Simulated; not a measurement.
An input:

```yaml
crystal:
  lattice:
    - [0.0, 3.5193806149, 3.5193806149]
    - [3.5193806149, 0.0, 3.5193806149]
    - [3.5193806149, 3.5193806149, 0.0]
  atoms:
    - { symbol: Mg, position: [0.125, 0.125, 0.125] }
    - { symbol: Mg, position: [0.875, 0.875, 0.875] }
hamiltonian:
  xc: blyp
  pseudopotentials:
    kind: paw
    paw:
      Mg: "pseudopotentials/Mg.paw"
basis:
  ecutwfc: 420
  fft_grid_basis: typed
kpoints:
  mp_grid: { grid: [9, 9, 9], shift: [0, 0, 0] }
magnetization:
  spin_polarized: false
scf:
  occupations: { method: fermi_dirac, width: 0.1 }
  lower_state_search: "off"
output:
  stress: true
```

Terminal output

```
Engine: dft, aarch64-unknown-linux-gnu
Pseudopotentials: kind: paw
Pseudopotential: Mg, paw, valence charge 10, recommended cutoff 420 eV (normal) 
Functional definition: BLYP
  parameter beta = 0.0042
  parameter a = 0.04918
  parameter b = 0.132
  parameter c = 0.2533
  parameter d = 0.349
  exchange = b88_x(beta = beta)
  correlation = lyp_c(a = a, b = b, c = c, d = d)
Crystal: 2 atoms, lattice volume = 87.182 Å³
Basis set: ecut = 420 eV, 1687 PW (Γ), exchange–correlation on 72×72×72 points (8 copies of the dense FFT grid, shifted against one another)
Bands: 14, of which v1, the nominal top of the filled ones, is band 10 counted from 1 (9 counted from 0)
Symmetry: 48 space group operations
Space group: Fd-3m (ITA 227), of the structure as read, at distance tolerance 4.4e-5 Å
k-points: 35 of 729
Non-local potential: Mg, projectors of the file, l = 0: 3, l = 1: 2, l = 2: 1
PAW form: soft (Blöchl's): semilocal exchange-correlation on the pseudo side does not see the compensation charge
PAW frozen core: Mg, regenerated for the run's functional, and the local potential with it (the file was generated under x = pbe(κ = 0.804, μ = 0.2195149727645171), c = pbe(β = 0.06672455060314922))
PAW one-centre angular grid: Mg, 110 points (default); XC on 64 Gauss nodes
Initial density: superposition of atomic densities (neutral atoms: chi_scale 0, normalization atom), corrected by the library's trained network
Initial wavefunctions: pseudopotential atomic-orbital guess
Functional: x = b88, c = lyp
SCF iter   1: F=—  HF=-3852.647170 eV  |F-HF|=—  |Δ(HF+E_count)|=         —  Δρ=2.95e-3  dr2=2.20e-2  ethr=1.77e-3  ⟨swp⟩=5.6  Hψ=2723  notcnv=0
SCF iter   2: F=—  HF=-3852.642413 eV  |F-HF|=—  |Δ(HF+E_count)|=   4.76e-3  Δρ=1.08e-3  dr2=3.10e-3  ethr=1.10e-4  ⟨swp⟩=2.0  Hψ=961  notcnv=0
SCF iter   3: F=—  HF=-3852.642756 eV  |F-HF|=—  |Δ(HF+E_count)|=   3.42e-4  Δρ=1.94e-4  dr2=8.48e-5  ethr=1.55e-5  ⟨swp⟩=2.0  Hψ=559  notcnv=0
SCF iter   4: F=—  HF=-3852.642799 eV  |F-HF|=—  |Δ(HF+E_count)|=   4.33e-5  Δρ=4.67e-5  dr2=1.18e-6  ethr=4.24e-7  ⟨swp⟩=2.0  Hψ=560  notcnv=0
SCF iter   5: F=—  HF=-3852.642801 eV  |F-HF|=—  |Δ(HF+E_count)|=   1.71e-6  Δρ=2.00e-5  dr2=1.72e-7  ethr=5.91e-9  ⟨swp⟩=2.1  Hψ=860  notcnv=0
SCF iter   6: F=-3852.642801 eV  HF=-3852.642801 eV  |F-HF|=3.80e-8  |Δ(HF+E_count)|=   3.18e-7  Δρ=7.46e-6  dr2=2.50e-8  ethr=5.00e-10  ⟨swp⟩=4.1  Hψ=1411  notcnv=0
SCF 1 converged in 6 iterations: F = -3852.642801 eV  dr2 = 2.50e-8
SCF converged after 6 iterations
Free energy (F): -3852.642801 eV
Harris-Foulkes:  -3852.642801 eV  (|F-HF|=3.80e-8)
Internal energy: -3852.594762 eV  (E = F + TS)
E sigma→0 (E₀):  -3852.618781 eV
Entropy (-TS):   -0.048039 eV (-24.020 meV/atom)
Fermi energy:    1.981497 eV
--- Per-component energies (eV) ---
  E_band       = -796.832788
  E_kinetic    = 147.346261
  E_local      = -3871.662997  (includes V_loc(G=0)·N_el)
  E_nonlocal   = 186.264934
  E_hartree    = 1435.016171
  E_xc         = -53.172575
  E_vxc        = -68.445164  (∫ρ·V_xc dr)
  E_paw        = -594.379196  (= ΣΔE_a)
  E_vpaw       = -60.361480  (= ΣTr[D̂ρ^β])
  E_aug_tail   = -0.000000  (compensation charges beyond the density's cutoff)
  E_ewald      = -1102.011839
  E_core_change = 0.004480  (= ΣΔE_core)
  E_smearing   = -0.048039  (= −TS)
  E_closure    = 0.000000  (closes the sum)
  Σ components = -3852.642801   (vs F -3852.642801, Δ=0.00e0)
--- Stress (GPa, compression-positive) ---
        0.305142      -0.000000       0.000000
       -0.000000       0.305142      -0.000000
        0.000000      -0.000000       0.305142
  P = ⅓ Tr σ = 0.3051 GPa (3.051 kbar)
```

The BLYP equation of state behind this (2 atoms in its input) took 1.1 s of wall time on 2 threads (processor not recorded). The program was a development build.
